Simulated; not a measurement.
**A trial form of Mg₂O**

All numbers below come from DFT PBE, scalar-relativistic, plane waves, PAW. Cutoff 420 eV, Gaussian smearing, Γ-centred meshes. Cell and atoms relax first on a coarse mesh, the cell is then made exact in the group found at 0.06 to 0.08 Å, and last on a converged mesh; the steps can't lower the symmetry of their start. No spin polarisation.

The guess for Mg₂O was proposed by analogy with related compounds (R-3m, No. 166). Its size is a guess.

```xyz
3
Lattice="1.5500 0.8949 4.9333 -1.5500 0.8949 4.9333 0.0000 -1.7898 4.9333" Properties=species:S:1:pos:R:3 pbc="T T T"
Mg    0.0000    0.0000   11.0556
Mg    0.0000    0.0000    3.7444
O     0.0000    0.0000    0.0000
```

Energies over the elements count from the elements' standard structures at the same level (O₂ as a molecule), with no fitted energy shifts.

Question: Describe the relaxed structure.

Answer: The symmetry stays R-3m (No. 166). The end has the anti-cadmium chloride type. The volume per atom stays near 13.7 Å³. The shortest distance goes from 2.15 Å (Mg–O) to 2.17 Å (Mg–O). Conventional cell: a = 3.076 Å, c = 15.097 Å. Mg has 3 O at 2.17 Å and 12 Mg at 3.06–3.10 Å; O is surrounded by 6 Mg at 2.17 Å.

```
CELL_PARAMETERS angstrom
1.53788 0.88789 5.03231
-1.53788 0.88789 5.03231
0.00000 -1.77579 5.03231
ATOMIC_POSITIONS crystal
Mg 0.74935 0.74935 0.74935
Mg 0.25065 0.25065 0.25065
O 0.00000 0.00000 0.00000
```

Question: How does it come out in energy, and is it a metal?

Answer: The energy over the elements is −1.56 eV/atom and the gap on the 12×12×12 mesh of the 3-atom cell is 0 eV (a metal).

The last run used Gaussian smearing of 0.10 eV. A structure relaxed within its symmetry needn't be a true minimum. Another cell of the same search, in P-3m1, lies 87 meV/atom lower, so this cell isn't the stable form at this level.

Wall times, where recorded: PBE single point (2 runs, 3 atoms), 11 s each; PBE cell relaxation (3 runs, 3 to 6 atoms), 23 to 88 s each. They ran on one thread of Intel Xeon at 2.5 GHz (Skylake/Cascade Lake). Launch command: `dft run input.yaml --threads 1 --pin off --max-ram 2560MiB --backend cpu --events-out ev --progress --plain --runs-dir out`. Each time covers all that its run computed. The hosts were shared, so the times are rough. The program was a development build.
